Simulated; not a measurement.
All numbers below come from DFT PBE, scalar-relativistic, plane waves, PAW. All cells share a 420 eV cutoff and Γ-centred k meshes spaced about 0.3 Å⁻¹ or finer (0.25 for metals, 2π included). No spin polarisation.

Temperature and zero-point effects are left out.

Compare these two cells of Cd4SeS3, each relaxed at this level.

A.

```
CELL_PARAMETERS angstrom
4.23973 0.00000 0.00000
0.00000 4.23973 0.00000
0.00000 0.00000 11.97736
ATOMIC_POSITIONS crystal
Cd 0.50000 0.00000 0.86561
Cd 0.50000 0.00000 0.37835
Cd 0.00000 0.50000 0.62165
Cd 0.00000 0.50000 0.13439
Se 0.00000 0.00000 0.00000
S 0.50000 0.50000 0.74352
S 0.50000 0.50000 0.25648
S 0.00000 0.00000 0.50000
```

B.

```
CELL_PARAMETERS angstrom
4.24146 0.00000 0.00000
-2.12073 3.67321 0.00000
0.00000 0.00000 13.82821
ATOMIC_POSITIONS crystal
Cd 0.33333 0.66667 0.44050
Cd 0.00000 0.00000 0.68516
Cd 0.00000 0.00000 0.19581
Cd 0.33333 0.66667 0.92949
Se 0.00000 0.00000 0.00163
S 0.33333 0.66667 0.25444
S 0.00000 0.00000 0.49913
S 0.33333 0.66667 0.74385
```

Question: Which form is favoured at zero pressure, and by what margin per atom?

Answer: They are level within the accuracy (1 meV/atom apart, with A the lower in these runs). A has Se and S ordered on zinc blende sites, space group P-4m2 (No. 115), 26.9 Å³/atom and a gap of 0.84 eV on its mesh; B has Se and S ordered on wurtzite sites, space group P3m1 (No. 156), 26.9 Å³/atom and a gap of 0.74 eV. In A, Cd on its first site has 2 S at 2.58 Å and 2 Se at 2.66 Å; Se has 4 Cd at 2.66 Å; around S on a site of symmetry 2mm lie 4 Cd at 2.57–2.58 Å; 2 more sites not described. In B, Cd on its first site has 4 S at 2.57–2.58 Å; Se has 4 Cd at 2.64–2.69 Å; S on its first site has 4 Cd at 2.57–2.58 Å; 5 more sites not described. Both come from trial cells of a structure search.

Kohn–Sham gaps at this level usually fall short of measured ones. With atoms moved at random, A came back. B had no clear such test and can be a saddle point.

Time and hardware: of two of the runs behind this (PBE cell relaxation; inputs of 8 atoms), the shorter took 32 s of wall time and the longer 79 s, on one thread of Intel Xeon 6975P-C (Granite Rapids). Launch command: `dft run input.yaml --threads 1 --pin off --max-ram 2560MiB --backend cpu --events-out ev --progress --plain --runs-dir out`. The hosts were shared with other jobs. The program was a development build.
